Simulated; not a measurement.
## What a trial cell of Ta₃V relaxes into

Theory: DFT PBE, scalar-relativistic, plane waves, PAW. Cutoff 420 eV, Γ-centred k mesh, Gaussian smearing, no spin polarisation in the final step.

Ta₃V was placed on the A15 structure type (Pm-3n, No. 223), with V in place of Si, Ta in place of Cr, at a guessed volume.

```yaml
crystal:
  lattice:
    - [5.07161, 0.00000, 0.00000]
    - [0.00000, 5.07161, 0.00000]
    - [0.00000, 0.00000, 5.07161]
  atoms:
    - { symbol: Ta, position: [0.00000, 0.50000, 0.25000] }
    - { symbol: Ta, position: [0.00000, 0.50000, 0.75000] }
    - { symbol: Ta, position: [0.25000, 0.00000, 0.50000] }
    - { symbol: Ta, position: [0.75000, 0.00000, 0.50000] }
    - { symbol: Ta, position: [0.50000, 0.75000, 0.00000] }
    - { symbol: Ta, position: [0.50000, 0.25000, 0.00000] }
    - { symbol: V, position: [0.00000, 0.00000, 0.00000] }
    - { symbol: V, position: [0.50000, 0.50000, 0.50000] }
```

Steps on the 4×4×4 mesh (8 atoms). 5 of 5 steps are shown, and the free energy counts from the last. Trial steps that were taken back and renewals of the plane-wave basis can be among the rows.

```
step  ΔF (meV/atom) V (Å³/atom) P (GPa)
   1           56.4        16.31    15.65
   2           52.8        18.81   -12.08
   3            1.2        17.63    -1.22
   4            0.7        17.51     0.13
   5            0.0        17.51     0.17
```

A final relaxation ran on a 8×8×8 mesh. The relaxed crystal, Pm-3n (No. 223):

```
Ta V
1.0
     5.19156    0.00000    0.00000
     0.00000    5.19156    0.00000
     0.00000    0.00000    5.19156
Ta V
6 2
Direct
  0.00000 0.50000 0.25000
  0.00000 0.50000 0.75000
  0.25000 0.00000 0.50000
  0.75000 0.00000 0.50000
  0.50000 0.75000 0.00000
  0.50000 0.25000 0.00000
  0.00000 0.00000 0.00000
  0.50000 0.50000 0.50000
```

```yaml
Volume_per_atom: 17.49 Å³
Density: 14.09 g/cm³
Energy_over_the_elements: 0.05 eV/atom
Gap_on_the_8×8×8_mesh: 0 eV (a metal)
```

The zero of energy is the elements' standard structures at the same level; no fitted shifts are applied.

The final run used a 8×8×8 mesh on its 8-atom cell and 0.10 eV smearing. The k mesh leaves about 4 meV/atom of noise in metals. Spin–orbit coupling is left out.

A structure relaxed within its symmetry needn't be a true minimum.

Cost: 3 runs of about 2.5 core-minutes in all, on Arm Neoverse V2 (shared hosts).